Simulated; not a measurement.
# Ranking the SCF solutions of CrGe$_{3}$O$_{8}$

System: CrGe$_{3}$O$_{8}$, a cell of a measured crystal with one cation replaced (not relaxed); the cell holds 12 atoms. One Ge of COD entry 9006849 is replaced by Cr, with no charge compensation.

```
Ge Cr O
1.0
     4.39660    0.00000    0.00000
     0.00000    4.39660    0.00000
     0.00000    0.00000    5.72520
Ge Cr O
3 1 8
Direct
  0.00000 0.00000 0.00000
  0.00000 0.00000 0.50000
  0.50000 0.50000 0.25000
  0.50000 0.50000 0.75000
  0.30630 0.30630 0.00000
  0.30630 0.30630 0.50000
  0.19370 0.80630 0.25000
  0.19370 0.80630 0.75000
  0.69370 0.69370 0.00000
  0.69370 0.69370 0.50000
  0.80630 0.19370 0.25000
  0.80630 0.19370 0.75000
```

Atoms are numbered from 1 in the order listed.

Theory: DFT, PBE+U, PAW, plane waves, scalar-relativistic in a development build ahead of 0.2.0.

```yaml
hubbard_term_dudarev_form: U − J = 3.7 eV on Cr d, on Löwdin-orthonormalised all-electron atomic orbitals
plane_wave_cutoff: 420 eV
k_point_mesh: 3×3×2 (Γ-centred)
occupations: Gaussian smearing, 0.05 eV
valence_electrons: 104
```

Site moments are integrals over atomic spheres and don't add up to the total.

A static U favours moments and orbital order; the result depends on U and need not be the measured state. With one magnetic atom in the cell its copies can only be parallel; orders in a larger cell may lie lower.

The mesh is coarse, so energy differences (and at times their sign) aren't converged.

Orders that need a larger cell or non-collinear spins weren't tried.

Q: All of these are converged solutions of the same Hamiltonian in the same cell. Rank them by free energy, lowest first.
A. non-magnetic (no spin polarisation), a gap of 1.15 eV on the k-mesh; pressure 13.7 GPa
B. spin-polarised, site moments Cr4 1.73, O5 -0.02, O6 -0.02, O7 0.00, O8 -0.04, O9 -0.02, O10 -0.02, O11 0.00, O12 -0.04 μB, total 2.00 μB per cell, a gap of 0.54 eV on the k-mesh; pressure 15.3 GPa; occupation eigenvalues Cr4 up 0.39 0.39 0.41 0.98 0.98, down 0.07 0.15 0.19 0.32 0.33
C. spin-polarised, site moments Cr4 1.75, O5 -0.04, O6 -0.04, O7 -0.01, O8 -0.01, O9 -0.04, O10 -0.04, O11 -0.01, O12 -0.01 μB, total 2.00 μB per cell, a gap of 0.20 eV on the k-mesh; pressure 15.4 GPa; occupation eigenvalues Cr4 up 0.40 0.40 0.40 0.98 0.98, down 0.07 0.14 0.18 0.32 0.33

A: B (0.0 meV/atom), C (13.6 meV/atom), A (109 meV/atom).

Time and hardware: 3 timed runs behind this (inputs of 12 atoms) took 3.9 to 22 s of wall time each, on 4 threads (processor not recorded).
